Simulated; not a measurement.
All numbers below come from DFT PBE, scalar-relativistic, plane waves, PAW. All cells share a 420 eV cutoff and Γ-centred k meshes spaced at most about 0.3 Å⁻¹ (about 0.25 or finer for metals, 2π included). No spin polarisation.

All energies are static (0 K, no zero-point motion).

Problem. Order these relaxed structures of ScSi4O by energy, lowest first, with the energy over the lowest of them.
A.

```
CELL_PARAMETERS angstrom
5.03883 0.00000 0.00000
0.00000 5.03883 0.00000
0.00000 0.00000 5.03883
ATOMIC_POSITIONS crystal
Sc 0.00000 0.00000 0.00000
Si 0.28473 0.28473 0.28473
Si 0.28473 0.71527 0.71527
Si 0.71527 0.71527 0.28473
Si 0.71527 0.28473 0.71527
O 0.50000 0.50000 0.50000
```

B.

```
CELL_PARAMETERS angstrom
0.00000 3.50743 3.50743
3.50743 0.00000 3.50743
3.50743 3.50743 0.00000
ATOMIC_POSITIONS crystal
Sc 0.25000 0.25000 0.25000
Si 0.62630 0.62630 0.12110
Si 0.62630 0.12110 0.62630
Si 0.12110 0.62630 0.62630
Si 0.62630 0.62630 0.62630
O 0.00000 0.00000 0.00000
```

C.

```
CELL_PARAMETERS angstrom
4.80894 0.00000 0.00000
-2.40447 4.16467 0.00000
0.00000 0.00000 4.66334
ATOMIC_POSITIONS crystal
Sc 0.00000 0.00000 0.50000
Si 0.33333 0.66667 0.00000
Si 0.66667 0.33333 0.00000
Si 0.33333 0.66667 0.50000
Si 0.66667 0.33333 0.50000
O 0.00000 0.00000 0.00000
```

Solution. C (0 meV/atom), B (15 meV/atom), A (751 meV/atom). Forms: C P6/mmm; B F-43m; A P-43m. C holds Si–Si chains (shortest 2.33 Å); B holds Si–Si bonds in all directions (shortest 2.45 Å) (bonds between like non-metal atoms; other contacts aren't counted). All come from invented guesses.

For metals, differences of a few meV/atom aren't resolved. A magnetic state wasn't ruled out in cells without spin, among them P6/mmm, F-43m, P-43m. Cells relaxed within their symmetry can be saddle points. Some types were kept out of the candidates beforehand, so the set may lack a known form.
